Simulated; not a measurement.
RhO2: energy above lowest point and pressure against volume per atom

Results calculated with a development build, not measured. Equation of state of a cubic crystal from periodic Kohn-Sham density functional theory without spin; pressure of the converged LAPW basis.

Cell of the first row (space group Fm-3m, No. 225):
```
RhO2
1.0
      0.0000     2.3877     2.3877
      2.3877     0.0000     2.3877
      2.3877     2.3877     0.0000
Rh O
1 2
Direct
  0.00000 0.00000 0.00000
  0.25000 0.25000 0.25000
  0.75000 0.75000 0.75000
```

Settings of every row: formula RhO2; structure type fluorite; functional r2SCAN; spin treatment none; k mesh 12x12x12; occupation method fermi-dirac; occupation width 0.1 eV; datasets all-electron LAPW; dirac inner shells no; nucleus point.

Limits: a cubic model structure, not a phase known at ambient conditions; no spin polarisation, a magnetic state may lie lower.

| row | volume per atom (Å³) | energy above lowest point (meV/atom) | pressure (GPa) |
| --- | --- | --- | --- |
| 1 | 9.075 | ? | ? |
| 2 | 9.371 | 4.83 | 7.34 |
| 3 | 9.667 | 0 | -1.837 |
| 4 | 9.963 | 10.71 | -9.528 |
| 5 | 10.259 | 34.43 | -15.962 |

Question: what energy above lowest point and pressure should row 1 give?

Worked fit of energy above lowest point. Take u = (V_r/V)^(2/3) − 1 with V_r = 9.815 Å³ an atom, which is twice the finite (Eulerian) strain; such expansions in the strain, on which the Birch-Murnaghan equation of state is built, carry the rest volume and the bulk modulus. The shown rows have u = 0.03134, 0.01018, -0.00993, -0.02906. Least squares give energy above lowest point = 3.576 − 532.21 × u + 18243.4 × u² meV/atom; a straight line predicts inner rows, each left out in turn, worse (root mean square 11 against 0.11 meV/atom). The rows lie off it by 0.01, -0.05, 0.05, -0.02 (root mean square 0.037 meV/atom). The withheld row has u = 0.05365, so the fit gives 3.576 − 532.21 × (0.05365) + 18243.4 × (0.05365)² = 27.53 meV/atom.

The calculation gave 28.2 meV/atom. The fit lies 0.67 meV/atom (2.4 % of the value, 1.9 % of the column's range) below it; its largest miss of a shown row is 0.05 meV/atom. This row lies beyond the range of the fit.

Worked fit of pressure. Take u = (V_r/V)^(2/3) − 1 with V_r = 9.815 Å³ an atom, which is twice the finite (Eulerian) strain; such expansions in the strain, on which the Birch-Murnaghan equation of state is built, carry the rest volume and the bulk modulus. The shown rows have u = 0.03134, 0.01018, -0.00993, -0.02906. Least squares give pressure = −5.853 + 382.946 × u + 1210.53 × u² GPa; a straight line predicts inner rows, each left out in turn, worse (root mean square 0.7 against 0.018 GPa). The rows lie off it by 0.002, -0.008, 0.008, -0.003 (root mean square 0.0059 GPa). The pressure vanishes at u = 0.0146, or V = 9.604 Å³ an atom, and there the bulk modulus at fixed shape and fractions is B = −V dP/dV = (2/3)(1 + u) dP/du = 283 GPa. The withheld row has u = 0.05365, so the fit gives −5.853 + 382.946 × (0.05365) + 1210.53 × (0.05365)² = 18.176 GPa.

The calculation gave 18.286 GPa. The fit lies 0.110 GPa (0.32 % of the column's range) below it; its largest miss of a shown row is 0.008 GPa. This row lies beyond the range of the fit.
